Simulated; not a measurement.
## Trial structures of As2Se: starts and ends

These are results of DFT PBE, scalar-relativistic, plane waves, PAW, not measurements. All cells share a 420 eV cutoff and Γ-centred k meshes spaced at most about 0.3 Å⁻¹ (about 0.25 or finer for metals, 2π included). No spin polarisation in the final relaxations.

Each guess was relaxed in cell and atoms at zero pressure, within the symmetry of its start. Temperature and zero-point effects are left out. Coordination counts Se atoms around As (those within 1.25 times the shortest such distance or 1.15 times the sum of covalent radii, 1.27 where that leaves under three; a plus sign parts nearer from farther groups; the shortest distance is added where it exceeds 1.18 times the sum of covalent radii; a slash parts the counts of unlike sites).

```
guess   made from  start group  V start (Å³/atom)                     end group  V end (Å³/atom)       coordination at the end  gap on mesh (eV)  E over the lowest end (meV/atom)
    1   ErH2 type        Fm-3m               21.3         Fm-3m (anti-fluorite)             23.3               As 4 from 2.8 Å                 0                               423
    2  CdBr2 type         R-3m               23.0  R-3m (anti-cadmium chloride)             21.7             As 3+1 from 2.9 Å                 0                                 0
    3  HoPt2 type        Fd-3m               24.3                         Fd-3m             20.4               As 6 from 3.3 Å                 0                               395
    4   SnO2 type     P4_2/mnm               20.5                      P4_2/mnm             26.9                          As 3                 0                               406
    5  Hg2Pt type       P4/mmm               24.4                             ?                ?                             ?                 ?                                 ?
    6  Cu2Se type        F-43m               23.4                         F-43m             23.1  As 4 from 2.8 Å/6 from 3.3 Å                 0                               203
```

Guess 5 as it starts:

```cif
data_structure
_symmetry_space_group_name_H-M 'P4/mmm'
_symmetry_Int_Tables_number 123
_cell_length_a 4.9199
_cell_length_b 4.9199
_cell_length_c 3.0252
_cell_angle_alpha 90.000
_cell_angle_beta 90.000
_cell_angle_gamma 90.000
_cell_volume 73.23
loop_
_atom_site_label
_atom_site_type_symbol
_atom_site_symmetry_multiplicity
_atom_site_Wyckoff_symbol
_atom_site_fract_x
_atom_site_fract_y
_atom_site_fract_z
_atom_site_occupancy
As1 As 2 e 0.50000 0.00000 0.50000 1
Se1 Se 1 a 0.00000 0.00000 0.00000 1
```

Q: Fill in the missing row: what does this guess relax into, and where does it rank?

A: It ends in space group P4/mmm (No. 123), with a = 3.920 Å, c = 4.432 Å, 22.7 Å³/atom and no gap. It lies 118 meV/atom over the lowest end, above guess 2 and below guess 6. Counting Se atoms around As, this end has As 4 from 3.0 Å and the lowest (guess 2) has As 3+1 from 2.9 Å.

```
As Se
1.0
     3.92043    0.00000    0.00000
     0.00000    3.92043    0.00000
     0.00000    0.00000    4.43235
As Se
2 1
Cartesian
  1.9602 0.0000 2.2162
  0.0000 1.9602 2.2162
  0.0000 0.0000 0.0000
```

Formation energies are uncorrected and refer to the elements' standard structures at the same level.

Q: Is the lowest end bound against the elements?

A: No: its formation energy is +0.22 eV/atom. A positive value: parting into the elements would lower its energy.

The k mesh leaves some 4 meV/atom of noise in the energy of each metallic cell. The reference forms of As and Se are held partly by dispersion forces, which this level lacks. Cells relaxed within their symmetry can be saddle points. A lower structure may well exist outside this small set. Some structure types and database cells were kept out of the candidates from the start, so a known form may be missing.

Cost: 6 of the runs behind this (PBE cell relaxation; inputs of 3 to 6 atoms) took 64 s to 7.4 min of wall time each (median 2.8 min), on one thread of Intel Xeon at 2.5 GHz (Skylake/Cascade Lake). Launch command: `dft run input.yaml --threads 1 --pin off --max-ram 2560MiB --backend cpu --events-out ev --progress --plain --runs-dir out`. The hosts were shared with other jobs. The program was a development build.
